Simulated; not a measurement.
O started midway between two neighbours in spinel ZnGa2O4, 57 atoms, charge −1 (first site at 0.494, 0.494, 0.381 in fractions of the cell)

All numbers come from an electronic-structure code (PAW, plane waves, no spin–orbit coupling) at the single k point (¼, ¼, ¼) without its symmetry partners. The atoms were relaxed with PBEsol in a fixed cell; other functionals are single points on those atoms unless said otherwise. The valence top and gap of the host come from its small cell on a dense mesh, with the band extrema sought between the mesh points, lined up by the mean potential, PBEsol gap 2.50 eV, r²SCAN gap 3.20 eV. The charge correction uses an assumed dielectric constant of 10.4.

Relaxed structure:

```
Zn Ga O
1.0
     8.34002    0.00000    0.00000
     0.00000    8.34002    0.00000
     0.00000    0.00000    8.34002
Zn Ga O
8 16 33
Direct
  0.86025 0.37876 0.37742
  0.37505 0.87478 0.37708
  0.37500 0.37960 0.89271
  0.12403 0.12587 0.12859
  0.87621 0.87880 0.87556
  0.62260 0.62788 0.12955
  0.62459 0.12534 0.62912
  0.12591 0.62420 0.62694
  0.49861 0.99774 0.00458
  0.75320 0.24108 0.99997
  0.74796 0.99725 0.25392
  0.99013 0.50320 0.00160
  0.24498 0.75060 0.99982
  0.00027 0.00359 0.50227
  0.50440 0.49793 0.51519
  0.25153 0.24965 0.50160
  0.23729 0.49909 0.24856
  0.50562 0.26331 0.24682
  0.75238 0.75025 0.50741
  0.25020 0.00398 0.75230
  0.75037 0.50263 0.76148
  0.99880 0.75384 0.25337
  0.00203 0.25476 0.75062
  0.49879 0.75397 0.75326
  0.50972 0.01364 0.24316
  0.74793 0.22585 0.23611
  0.51679 0.22670 0.00624
  0.73874 0.00482 0.01375
  0.00519 0.51266 0.24210
  0.23556 0.73960 0.23980
  0.00487 0.74428 0.01635
  0.21359 0.51949 0.99201
  0.01205 0.01484 0.74031
  0.24010 0.24274 0.74173
  0.01145 0.24251 0.51229
  0.23849 0.01168 0.51387
  0.26013 0.25960 0.26649
  0.43375 0.47993 0.14190
  0.48584 0.25844 0.49471
  0.26856 0.49248 0.48381
  0.51010 0.51307 0.74747
  0.73597 0.74381 0.74684
  0.51249 0.73885 0.51594
  0.75759 0.51840 0.53715
  0.76166 0.76469 0.26734
  0.99023 0.98970 0.26572
  0.99116 0.76414 0.49251
  0.76216 0.98891 0.49449
  0.76274 0.26021 0.76421
  0.98823 0.49030 0.76298
  0.98871 0.26050 0.98995
  0.75953 0.48656 0.99263
  0.25972 0.76487 0.76076
  0.48672 0.98996 0.76229
  0.48514 0.76601 0.99006
  0.25784 0.98948 0.99050
  0.60421 0.47419 0.31511
```

Chemical potentials μ are those of reference phases of the elements at zero temperature by the same functional (the usual solids, diamond for C, grey Sn, and the molecules H2, N2, O2, F2, Cl2, Br2 and S8).

| functional | E(defect) − E(host) − Σ nμ + q·E_VBM (eV) | monopole (eV) | alignment (eV) | formation energy at E_F = VBM (eV) | moment (μB) | wall time, shared host |
| --- | --- | --- | --- | --- | --- | --- |
| PBEsol | 5.24 | 0.24 | 0.00 | 5.48 | 1.0 | 2 min on 8 threads of Platinum 8488C (relaxation) |

(1) Estimate the formation energy and moment that r²SCAN gives on these atoms.

(2) How does the monopole term follow by hand for this cubic cell?

r²SCAN one-electron levels near the gap (the ten most localised at most), from the host's valence top, not corrected for the charge's images:

```tsv
level (eV)	spin	filling	atoms sharing it	element of the atom with most weight
-0.16	down	1.00	28.9	spread
0.24	down	1.00	19.9	spread
0.25	up	1.00	12.2	O
0.31	up	1.00	13.9	O
0.44	down	1.00	11.4	O
0.60	down	1.00	8.1	O
0.63	up	1.00	7.4	O
0.87	down	1.00	6.3	O
1.41	up	1.00	4.2	O
3.40	down	0.00	3.5	O
```

All elements are taken at their own reference at once; growth conditions shift these energies, within the limits that competing phases set.

One k point and a cell of this size can leave errors of several tenths of an eV in such numbers.

## Answers

(1) 5.81 eV at E_F = VBM (5.57 eV before the monopole term 0.24 eV and the alignment 0.00 eV), moment 1.0 μB.

(2) q²·α·e²/(4πε₀)/(2εL) with the Madelung constant α = 2.837 and e²/4πε₀ = 14.40 eV·Å: 1 × 2.837 × 14.40 / (2 × 10.4 × 8.340) = 0.24 eV.

Hardware for the timed runs behind this: 8 threads of Arm Neoverse V2 or Intel Xeon Platinum 8488C, plus one NVIDIA GB300 GPU for one of the runs. The machines were shared with other jobs. The program was a development build.
